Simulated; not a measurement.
Input

```yaml
crystal:
  lattice:
    - [-1.3204928376, 1.3204928376, 1.3204928376]
    - [1.3204928376, -1.3204928376, 1.3204928376]
    - [1.3204928376, 1.3204928376, -1.3204928376]
  atoms:
    - { symbol: Ni, position: [0.0, 0.0, 0.0] }
hamiltonian:
  xc: r2scan
  pseudopotentials:
    kind: paw
    paw:
      Ni: "pseudopotentials/Ni.paw"
basis:
  ecutwfc: 500
  fft_grid_basis: typed
kpoints:
  mp_grid: { grid: [18, 18, 18], shift: [0, 0, 0] }
magnetization:
  spin_polarized: false
scf:
  occupations: { method: fermi_dirac, width: 0.1 }
  lower_state_search: "off"
output:
  stress: true
```

and its output:

```
Engine: dft, x86_64-unknown-linux-gnu
Pseudopotentials: kind: paw
Pseudopotential: Ni, paw, valence charge 18, recommended cutoff 500 eV (meta_gga) 
Functional definition: r2SCAN
  parameter k0 = 0.174
  parameter k1 = 0.065
  parameter a1 = 4.9479
  exchange = r2scan_x(k0 = k0, k1 = k1, a1 = a1)
  correlation = r2scan_c
Crystal: 1 atoms, lattice volume = 9.210 Å³
Basis set: ecut = 500 eV, 225 PW (Γ), exchange–correlation on 72×72×72 points (64 copies of the dense FFT grid, shifted against one another)
Bands: 13, of which v1, the nominal top of the filled ones, is band 9 counted from 1 (8 counted from 0)
Symmetry: 48 space group operations
Space group: Im-3m (ITA 229), of the structure as read, at distance tolerance 2.1e-5 Å
k-points: 195 of 5832
Non-local potential: Ni, projectors of the file, l = 0: 3, l = 1: 2, l = 2: 3, l = 3: 1
PAW form: soft (Blöchl's): semilocal exchange-correlation on the pseudo side does not see the compensation charge
PAW frozen core: Ni, regenerated for the run's functional (the file was generated under x = pbe(κ = 0.804, μ = 0.2195149727645171), c = pbe(β = 0.06672455060314922))
PAW one-centre angular grid: Ni, 590 points (default); XC on 160 Gauss nodes
Initial density: superposition of atomic densities (neutral atoms: chi_scale 0, normalization atom), corrected by the library's trained network
Initial wavefunctions: pseudopotential atomic-orbital guess
Functional: x = r2scan, c = r2scan; τ floored in thin density (d = 2e-4 eV/Å³)
SCF iter   1: F=-5845.003602 eV  HF=-5844.942557 eV  |F-HF|=6.10e-2  |Δ(HF+E_count)|=         —  Δρ=1.82e-2  dr2=1.65e-2  dr2_τ=4.49e-2  ethr=1.77e-3  ⟨swp⟩=5.3  Hψ=14759  notcnv=0
SCF iter   2: F=-5845.007338 eV  HF=-5845.009477 eV  |F-HF|=2.14e-3  |Δ(HF+E_count)|=   6.69e-2  Δρ=4.66e-3  dr2=5.29e-4  dr2_τ=2.60e-4  ethr=9.19e-5  ⟨swp⟩=2.4  Hψ=7003  notcnv=0
SCF iter   3: F=-5845.007479 eV  HF=-5845.009704 eV  |F-HF|=2.22e-3  |Δ(HF+E_count)|=   2.27e-4  Δρ=8.52e-3  dr2=3.68e-3  dr2_τ=1.46e-5  ethr=2.94e-6  ⟨swp⟩=2.0  Hψ=5714  notcnv=0
SCF iter   4: F=-5845.008322 eV  HF=-5845.009461 eV  |F-HF|=1.14e-3  |Δ(HF+E_count)|=   2.42e-4  Δρ=5.66e-3  dr2=1.61e-3  dr2_τ=5.89e-6  ethr=2.94e-6  ⟨swp⟩=2.0  Hψ=5748  notcnv=0
SCF iter   5: F=-5845.009061 eV  HF=-5845.009224 eV  |F-HF|=1.64e-4  |Δ(HF+E_count)|=   2.37e-4  Δρ=2.17e-3  dr2=2.37e-4  dr2_τ=2.31e-6  ethr=2.94e-6  ⟨swp⟩=2.5  Hψ=4290  notcnv=0
SCF iter   6: F=-5845.009167 eV  HF=-5845.009193 eV  |F-HF|=2.56e-5  |Δ(HF+E_count)|=   3.14e-5  Δρ=8.53e-4  dr2=3.73e-5  dr2_τ=2.17e-7  ethr=1.32e-6  ⟨swp⟩=1.0  Hψ=3344  notcnv=0
SCF iter   7: F=-5845.009183 eV  HF=-5845.009184 eV  |F-HF|=7.65e-7  |Δ(HF+E_count)|=   9.36e-6  Δρ=1.53e-4  dr2=1.24e-6  dr2_τ=1.10e-8  ethr=2.07e-7  ⟨swp⟩=1.9  Hψ=3330  notcnv=0
SCF iter   8: F=-5845.009183 eV  HF=-5845.009183 eV  |F-HF|=2.45e-8  |Δ(HF+E_count)|=   1.44e-7  Δρ=2.80e-5  dr2=4.14e-8  dr2_τ=2.59e-10  ethr=5.56e-10  ⟨swp⟩=3.7  Hψ=11033  notcnv=0
SCF 1 converged in 8 iterations: F = -5845.009183 eV  dr2 = 4.14e-8
SCF converged after 8 iterations
Free energy (F): -5845.009183 eV
Harris-Foulkes:  -5845.009183 eV  (|F-HF|=2.45e-8)
Internal energy: -5844.961774 eV  (E = F + TS)
E sigma→0 (E₀):  -5844.985479 eV
Entropy (-TS):   -0.047409 eV (-47.409 meV/atom)
Fermi energy:    21.864612 eV
--- Per-component energies (eV) ---
  E_band       = -241.830060
  E_kinetic    = 286.014170
  E_local      = -3167.435411  (includes V_loc(G=0)·N_el)
  E_nonlocal   = 641.025592
  E_hartree    = 1334.825779
  E_xc         = -80.282739
  E_vxc        = -119.237363  (∫ρ·V_xc dr)
  E_paw        = -1644.329640  (= ΣΔE_a)
  E_vpaw       = -560.713167  (= ΣTr[D̂ρ^β])
  E_aug_tail   = 0.000222  (compensation charges beyond the density's cutoff)
  E_vtau       = 8.849170  (kinetic-family band-sum trace: ∫τ·v_τ [+ j·A + Jᵃ·Aᵃ] dr)
  E_ewald      = -3214.479677
  E_core_change = -0.300069  (= ΣΔE_core)
  E_smearing   = -0.047409  (= −TS)
  E_closure    = -0.000000  (closes the sum)
  Σ components = -5845.009183   (vs F -5845.009183, Δ=0.00e0)
--- Stress (GPa, compression-positive) ---
       39.010876       0.000000      -0.000000
        0.000000      39.010876       0.000000
        0.000000      -0.000000      39.010876
  P = ⅓ Tr σ = 39.0109 GPa (390.109 kbar)
```

Launched by

```sh
dft run input.yaml --threads 1 --pin off --max-ram 3584MiB --backend cpu --events-out ev --progress --plain --runs-dir out
```

On 1 thread of Intel(R) Xeon(R) Platinum 8259CL CPU @ 2.50GHz (Skylake/Cascade Lake) (shared host) this took about 7.1 s of wall time and 7.1 s of CPU time.
